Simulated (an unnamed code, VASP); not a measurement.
# Two plane-wave programs on Te2Mo

The input INCAR:

```
ALGO     = Normal         # electronic algorithm
DIPOL    = 0.5 0.5 0.290
EDIFF    = 1E-6           # SCF threshold, eV
ENCUT    = 520            # plane-wave cutoff, eV
GGA      = PE             # functional
GGA_COMPAT= F            
IDIPOL   = 3            
ISIF     = 2              # what is computed and relaxed
ISMEAR   = -1             # smearing method
LASPH    = T              # aspherical terms in the spheres
LCHARG   = F              # write CHGCAR
LDIPOL   = T            
LMAXMIX  = 4              # l up to which the mixer works
LNONCOLLINEAR= T              # non-collinear magnetism
LORBIT   = 11             # projections on sites
LORBMOM  = T            
LREAL    = F              # projectors in reciprocal space
LSORBIT  = T              # spin-orbit coupling
LWAVE    = F              # write WAVECAR
MAGMOM   = 0 0 0 0 0 0 0 0 0 # initial moments
NBANDS   = 39             # bands
NELM     = 150            # most SCF steps
PREC     = Accurate       # precision mode
SIGMA    = 0.02           # smearing width, eV
```

File KPOINTS:

```
k-points
0
Gamma
  6 6 1
```

File POSCAR:

```
Te2Mo
1.0
    3.5304964519      0.0000000000      0.0000000000
   -1.7652482259      3.0574996153      0.0000000000
    0.0000000000      0.0000000000     30.9977795776
Mo Te
1 2
Direct
    0.0000000000      0.0000000000      0.2903433769
    0.3333333333      0.6666666667      0.3493060012
    0.6666666667      0.3333333333      0.2313807527
```

Input for the unnamed code:

```yaml
crystal:
  lattice:
    - [3.5304964519, 0.0, 0.0]
    - [-1.7652482259, 3.0574996153, 0.0]
    - [0.0, 0.0, 30.9977795776]
  atoms:
    - { symbol: Mo, position: [0.0, 0.0, 0.2903433769] }
    - { symbol: Te, position: [0.3333333333, 0.6666666667, 0.3493060012] }
    - { symbol: Te, position: [0.6666666667, 0.3333333333, 0.2313807527] }
  periodic: [true, true, false]
kpoints:
  mp_grid: { grid: [6, 6, 1] }
hamiltonian:
  xc: pbe
scf:
  occupations: { method: fermi_dirac, width: 0.02 }
  n_extra_bands: 28
magnetization:
  noncollinear: true
  spin_orbit: true
output:
  optics: { e_range: [0, 12], de: 0.05, sigma: 0.1, bands: scf }
  write_density: true
  write_potential: true
  elf: true
  volumetric_format: npy
```

Alike in both runs: task single point; functional PBE; k mesh 6 × 6 × 1; occupations fermi-dirac, width 0.02 eV; non-collinear spin, spin-orbit coupling.

```csv
,VASP,unnamed code
version,VASP 6.6.1,unnamed code
potentials or method,"VASP PAW PBE potentials, release 64 (Mo_sv, Te)","plane waves, PAW"
plane-wave cutoff (eV),520,420
valence electrons in the cell,26,46
```

|  | VASP | unnamed code | unnamed code less VASP |
| --- | --- | --- | --- |
| net moment per atom (μB) | 0.00 | 0.00 | 0.000 |

The two sets of potentials don't hold the same shells in valence. The unnamed code warned: «optics_on_partly_filled_bands».

Time and hardware:

- unnamed code: 210 s of wall time on 4 threads of an Intel Xeon Platinum 8488C (Sapphire Rapids), started by `dft run input.yaml --threads 4 --pin off --max-ram 5529MiB --backend cpu --events-out ev --progress --plain --runs-dir out`.

Each time is that of a single run on a shared host, so it is rough. A time includes anything else that the run computed. The unnamed code was a development build.
